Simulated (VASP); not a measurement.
# Ca: molecular dynamics of the melt

Ca, P6_3/mmc (no. 194), 24 atoms in the cell. PBE, molecular dynamics; PAW potentials Ca_pv (PBE set).

Ensemble: NVT; Target temperature (K): 1510; Tags of the pair correlation: defaults; Volume scaled by: 1.13.

## Input

INCAR.step1:
```
  GGA = PE
  PREC = Normal
  ENCUT = 260
  EDIFF = 1E-5
  NELMIN = 4
  NELM = 60
  ALGO = Fast
  LREAL = Auto
  LASPH = True
  ISMEAR = -1
  SIGMA = 0.13
  ISYM = 0
  LWAVE = False
  LCHARG = False
  IBRION = 0
  POTIM = 2.0
  ISIF = 2
  RANDOM_SEED = 363344 0 0
  NSW = 150
  TEBEG = 2450
  TEEND = 2450
  MDALGO = 0
  SMASS = -1
  NBLOCK = 5
  NCORE = 4
```

INCAR.step2, as INCAR.step1 but for:
```
- NSW = 150
- TEEND = 2450
+ NSW = 100
+ TEEND = 1510
```

INCAR.step3, as INCAR.step2 but for:
```
- NSW = 100
- TEBEG = 2450
- MDALGO = 0
- SMASS = -1
- NBLOCK = 5
+ NSW = 400
+ TEBEG = 1510
+ MDALGO = 2
+ SMASS = 0
```

KPOINTS:
```
k-points
0
Monkhorst-Pack
  1 2 1
```

POSCAR.step1:
```
Ca
1.0
   12.4364704214      0.0000000000      0.0000000000
   -4.1454901405      7.1801995457      0.0000000000
    0.0000000000      0.0000000000     13.5822089025
Ca
24
Direct
    0.2222222222      0.1666666666      0.3750000000
    0.2222222222      0.1666666666      0.8750000000
    0.2222222222      0.6666666666      0.3750000000
    0.2222222222      0.6666666666      0.8750000000
    0.5555555556      0.1666666666      0.3750000000
    0.5555555556      0.1666666666      0.8750000000
    0.5555555556      0.6666666666      0.3750000000
    0.5555555556      0.6666666666      0.8750000000
    0.8888888889      0.1666666666      0.3750000000
    0.8888888889      0.1666666666      0.8750000000
    0.8888888889      0.6666666666      0.3750000000
    0.8888888889      0.6666666666      0.8750000000
    0.1111111111      0.3333333334      0.1250000000
    0.1111111111      0.3333333334      0.6250000000
    0.1111111111      0.8333333333      0.1250000000
    0.1111111111      0.8333333333      0.6250000000
    0.4444444444      0.3333333334      0.1250000000
    0.4444444444      0.3333333334      0.6250000000
    0.4444444444      0.8333333333      0.1250000000
    0.4444444444      0.8333333333      0.6250000000
    0.7777777778      0.3333333334      0.1250000000
    0.7777777778      0.3333333334      0.6250000000
    0.7777777778      0.8333333333      0.1250000000
    0.7777777778      0.8333333333      0.6250000000
```

Commands (each step's output is kept before the next begins):
```
cat potpaw_PBE.64/Ca_pv/POTCAR > POTCAR
cp INCAR.step1 INCAR
cp POSCAR.step1 POSCAR
mpirun -np 4 vasp_std > vasp.out
cp CONTCAR POSCAR
cp INCAR.step2 INCAR
mpirun -np 4 vasp_std > vasp.out
cp CONTCAR POSCAR
cp INCAR.step3 INCAR
mpirun -np 4 vasp_std > vasp.out
```

## Result

- First-shell coordination: Ca-Ca 12.4
- Mean pressure (GPa): -0.10
- Mean temperature (K): 1502
- Spread of the conserved energy (meV/atom): 6.59
- Rise of the mean potential energy above the start (meV/atom): -71.4
- Electronic steps per ionic step after the first: 5.9

Course of the run:

| Time (fs) | Temperature (K) | Potential energy less the first (meV/atom) | Conserved energy less the first (meV/atom) |
|---|---|---|---|
| 2 | 1604 | 0.0 | 0.00 |
| 62 | 1388 | -24.5 | 0.34 |
| 122 | 1734 | 8.5 | 0.88 |
| 184 | 1530 | -67.8 | 1.39 |
| 250 | 1823 | -44.7 | 2.00 |
| 310 | 1606 | -60.7 | 2.55 |
| 370 | 1341 | -76.8 | 2.99 |
| 432 | 1297 | -83.3 | 3.56 |
| 492 | 1559 | -26.9 | 4.12 |
| 552 | 1457 | -74.7 | 4.50 |
| 618 | 1491 | -116.8 | 5.07 |
| 680 | 1769 | -98.9 | 5.48 |
| 740 | 1826 | -84.1 | 5.92 |
| 800 | 1313 | -138.5 | 6.49 |

Mean square displacement (Å²):

| Time (fs) | Ca |
|---|---|
| 2 | 0.00 |
| 36 | 0.11 |
| 72 | 0.40 |
| 106 | 0.74 |
| 140 | 1.07 |
| 176 | 1.37 |
| 210 | 1.60 |
| 244 | 1.79 |
| 280 | 1.97 |
| 314 | 2.12 |

REPORT:
```
MDALGO =   2
               SCALING =       0
                 CNEXP =     9.000   14.000
           RANDOM_SEED =            363344                0                0

   original number of atomic DOF:         69
   number of independent constraints:      0
   number of active DOF:                  69

========================================
         MD step No.       1
========================================

  >Energies
                    E_tot             E_pot             E_kin               EPS                ES
   e_b>   -0.22192371E+02   -0.35938416E+02    0.47675902E+01    0.00000000E+00    0.89784542E+01

  >Temperature
               T_sim     T_inst
   tmprt>   1510.000   1603.630

  >Thermostat:
           s(n+1) sdot(n+1)      s(n)   sdot(n)        Qs
   s_b>   1.00040   0.00081   1.00000   0.00000   0.18160

           RANDOM_SEED =            363344                0                0

[... steps left out ...]

========================================
         MD step No.     400
========================================

  >Energies
                    E_tot             E_pot             E_kin               EPS                ES
   e_b>   -0.22036556E+02   -0.39262981E+02    0.39029670E+01    0.30696747E-01    0.13292762E+02

  >Temperature
               T_sim     T_inst
   tmprt>   1510.000   1312.805

  >Thermostat:
           s(n+1) sdot(n+1)      s(n)   sdot(n)        Qs
   s_b>   1.47061  -0.01063   1.48052  -0.00918   0.18160

           RANDOM_SEED =            363344                0                0
```

REPORT.step1:
```
RANDOM_SEED =            363344                0                0

           RANDOM_SEED =            363344                0                0

           RANDOM_SEED =            363344                0                0

           RANDOM_SEED =            363344                0                0

           RANDOM_SEED =            363344                0                0

           RANDOM_SEED =            363344                0                0

           RANDOM_SEED =            363344                0                0

           RANDOM_SEED =            363344                0                0

           RANDOM_SEED =            363344                0                0

           RANDOM_SEED =            363344                0                0

           RANDOM_SEED =            363344                0                0

           RANDOM_SEED =            363344                0                0

           RANDOM_SEED =            363344                0                0

           RANDOM_SEED =            363344                0                0

           RANDOM_SEED =            363344                0                0

[... 9 lines left out ...]

           RANDOM_SEED =            363344                0                0

           RANDOM_SEED =            363344                0                0

           RANDOM_SEED =            363344                0                0

           RANDOM_SEED =            363344                0                0

           RANDOM_SEED =            363344                0                0

           RANDOM_SEED =            363344                0                0

           RANDOM_SEED =            363344                0                0

           RANDOM_SEED =            363344                0                0

           RANDOM_SEED =            363344                0                0

           RANDOM_SEED =            363344                0                0

           RANDOM_SEED =            363344                0                0
```

REPORT.step2:
```
RANDOM_SEED =            363344                0                0

           RANDOM_SEED =            363344                0                0

           RANDOM_SEED =            363344                0                0

           RANDOM_SEED =            363344                0                0

           RANDOM_SEED =            363344                0                0

           RANDOM_SEED =            363344                0                0

           RANDOM_SEED =            363344                0                0

           RANDOM_SEED =            363344                0                0

           RANDOM_SEED =            363344                0                0

           RANDOM_SEED =            363344                0                0

           RANDOM_SEED =            363344                0                0

           RANDOM_SEED =            363344                0                0

           RANDOM_SEED =            363344                0                0

           RANDOM_SEED =            363344                0                0

           RANDOM_SEED =            363344                0                0

           RANDOM_SEED =            363344                0                0

           RANDOM_SEED =            363344                0                0

           RANDOM_SEED =            363344                0                0

           RANDOM_SEED =            363344                0                0

           RANDOM_SEED =            363344                0                0

           RANDOM_SEED =            363344                0                0
```

OSZICAR:
```
N       E                     dE             d eps       ncg     rms          rms(c)
DAV:   1     0.173316674424E+04    0.17332E+04   -0.54277E+04   238   0.154E+03
DAV:   2     0.279203651287E+03   -0.14540E+04   -0.14429E+04   230   0.445E+02
DAV:   3    -0.692444039523E+01   -0.28613E+03   -0.28106E+03   270   0.203E+02
DAV:   4    -0.351563502190E+02   -0.28232E+02   -0.26683E+02   300   0.675E+01
DAV:   5    -0.378777286736E+02   -0.27214E+01   -0.25644E+01   372   0.185E+01    0.592E+00
RMM:   6    -0.360461714274E+02    0.18316E+01   -0.96077E+00   295   0.849E+00    0.337E+00
RMM:   7    -0.357793024573E+02    0.26687E+00   -0.33791E+00   306   0.417E+00    0.197E+00
RMM:   8    -0.358256672162E+02   -0.46365E-01   -0.16400E+00   345   0.254E+00    0.108E+00
RMM:   9    -0.358693725118E+02   -0.43705E-01   -0.59026E-01   338   0.153E+00    0.660E-01
RMM:  10    -0.358936533088E+02   -0.24281E-01   -0.28498E-01   331   0.912E-01    0.350E-01
[... 52 further cycles ...]
RMM:  10    -0.359656489594E+02   -0.39283E-04   -0.63538E-04   228   0.295E-02    0.280E-01
RMM:  11    -0.359656307291E+02    0.18230E-04   -0.53810E-04   281   0.626E-02    0.125E-01
[... left out ...]
    399 T=  1275. E= -.22037017E+02 F= -.39214163E+02 E0= -.38040681E+02  EK= 0.37899E+01 SP= 0.13E+02 SK= 0.20E-01
[... last step whole ...]
       N       E                     dE             d eps       ncg     rms          rms(c)
DAV:   1    -0.392626170611E+02   -0.48462E-01   -0.48031E-03   244   0.315E+00    0.745E-03
RMM:   2    -0.392628846124E+02   -0.26755E-03   -0.25768E-03   301   0.217E-01    0.812E-03
RMM:   3    -0.392629498654E+02   -0.65253E-04   -0.62715E-04   297   0.729E-02    0.560E-03
RMM:   4    -0.392629735805E+02   -0.23715E-04   -0.24558E-04   293   0.415E-02    0.571E-03
RMM:   5    -0.392629814909E+02   -0.79104E-05   -0.87014E-05   198   0.174E-02
    400 T=  1313. E= -.22036556E+02 F= -.39262981E+02 E0= -.38089878E+02  EK= 0.39030E+01 SP= 0.13E+02 SK= 0.31E-01
```

OSZICAR.step1:
```
N       E                     dE             d eps       ncg     rms          rms(c)
DAV:   1     0.170402101972E+04    0.17040E+04   -0.54123E+04   246   0.152E+03
DAV:   2     0.270033870655E+03   -0.14340E+04   -0.14231E+04   230   0.439E+02
DAV:   3    -0.146011808372E+02   -0.28464E+03   -0.27900E+03   278   0.201E+02
DAV:   4    -0.413538316437E+02   -0.26753E+02   -0.25545E+02   332   0.646E+01
DAV:   5    -0.436998475133E+02   -0.23460E+01   -0.21082E+01   372   0.162E+01    0.385E+00
RMM:   6    -0.439844298254E+02   -0.28458E+00   -0.12101E+00   297   0.345E+00    0.223E+00
RMM:   7    -0.441609440526E+02   -0.17651E+00   -0.61878E-01   297   0.293E+00    0.280E-01
RMM:   8    -0.441931210628E+02   -0.32177E-01   -0.30078E-01   386   0.107E+00    0.200E-01
RMM:   9    -0.442054233589E+02   -0.12302E-01   -0.11568E-01   329   0.529E-01    0.125E-01
RMM:  10    -0.442135129638E+02   -0.80896E-02   -0.75974E-02   388   0.311E-01    0.795E-02
[... 54 further cycles ...]
RMM:  11    -0.442222945837E+02   -0.28128E-04   -0.28629E-04   293   0.108E-01    0.234E-01
RMM:  12    -0.442222967423E+02   -0.21586E-05   -0.11713E-04   226   0.304E-02    0.150E-01
[... left out ...]
[... last step whole ...]
       N       E                     dE             d eps       ncg     rms          rms(c)
DAV:   1    -0.331550731848E+02   -0.39337E-02   -0.20501E-02   292   0.466E+00    0.244E-02
RMM:   2    -0.331559466270E+02   -0.87344E-03   -0.81663E-03   279   0.397E-01    0.286E-02
RMM:   3    -0.331561945882E+02   -0.24796E-03   -0.22919E-03   325   0.148E-01    0.271E-02
RMM:   4    -0.331562814285E+02   -0.86840E-04   -0.84027E-04   353   0.747E-02    0.305E-02
RMM:   5    -0.331562934145E+02   -0.11986E-04   -0.15210E-04   231   0.263E-02    0.325E-02
RMM:   6    -0.331563014285E+02   -0.80140E-05   -0.10164E-04   201   0.205E-02    0.397E-02
RMM:   7    -0.331563089439E+02   -0.75153E-05   -0.95391E-05   204   0.251E-02
    150 T=  2442. E= -.25896705E+02 F= -.33156309E+02 E0= -.32008696E+02  EK= 0.72596E+01 SP= 0.00E+00 SK= 0.00E+00
```

OSZICAR.step2:
```
N       E                     dE             d eps       ncg     rms          rms(c)
DAV:   1     0.173451676874E+04    0.17345E+04   -0.54407E+04   238   0.154E+03
DAV:   2     0.281170582420E+03   -0.14533E+04   -0.14425E+04   230   0.442E+02
DAV:   3    -0.422636160001E+01   -0.28540E+03   -0.27991E+03   270   0.204E+02
DAV:   4    -0.346022723638E+02   -0.30376E+02   -0.28538E+02   308   0.684E+01
DAV:   5    -0.375313259256E+02   -0.29291E+01   -0.27352E+01   372   0.182E+01    0.855E+00
RMM:   6    -0.334121231242E+02    0.41192E+01   -0.19826E+01   297   0.124E+01    0.451E+00
RMM:   7    -0.329666042348E+02    0.44552E+00   -0.77423E+00   299   0.660E+00    0.258E+00
RMM:   8    -0.329702435620E+02   -0.36393E-02   -0.34681E+00   337   0.340E+00    0.150E+00
RMM:   9    -0.330254262233E+02   -0.55183E-01   -0.12268E+00   336   0.216E+00    0.970E-01
RMM:  10    -0.330705501697E+02   -0.45124E-01   -0.63590E-01   329   0.134E+00    0.566E-01
[... 54 further cycles ...]
RMM:   5    -0.331835877446E+02   -0.20967E-02   -0.21446E-02   384   0.341E-01    0.437E-01
RMM:   6    -0.331840576149E+02   -0.46987E-03   -0.47256E-03   379   0.169E-01    0.480E-01
[... left out ...]
[... last step whole ...]
       N       E                     dE             d eps       ncg     rms          rms(c)
DAV:   1    -0.359116662277E+02   -0.30710E-01   -0.89917E-03   292   0.372E+00    0.211E-02
RMM:   2    -0.359120780232E+02   -0.41180E-03   -0.39016E-03   287   0.292E-01    0.188E-02
RMM:   3    -0.359121905475E+02   -0.11252E-03   -0.10670E-03   315   0.977E-02    0.113E-02
RMM:   4    -0.359122324864E+02   -0.41939E-04   -0.43448E-04   314   0.525E-02    0.662E-03
RMM:   5    -0.359122461977E+02   -0.13711E-04   -0.14802E-04   206   0.198E-02    0.609E-03
RMM:   6    -0.359122555248E+02   -0.93271E-05   -0.10011E-04   180   0.171E-02    0.352E-03
RMM:   7    -0.359122632542E+02   -0.77294E-05   -0.82267E-05   181   0.122E-02
    100 T=  1594. E= -.31173370E+02 F= -.35912263E+02 E0= -.34797552E+02  EK= 0.47389E+01 SP= 0.00E+00 SK= 0.00E+00
```

Limits: 800 fs of 24 atoms are too short for converged averages.

VASP 6.6.1 took 5659 s on 4 cores (Intel Xeon 6975P-C (Granite Rapids)), a shared host.
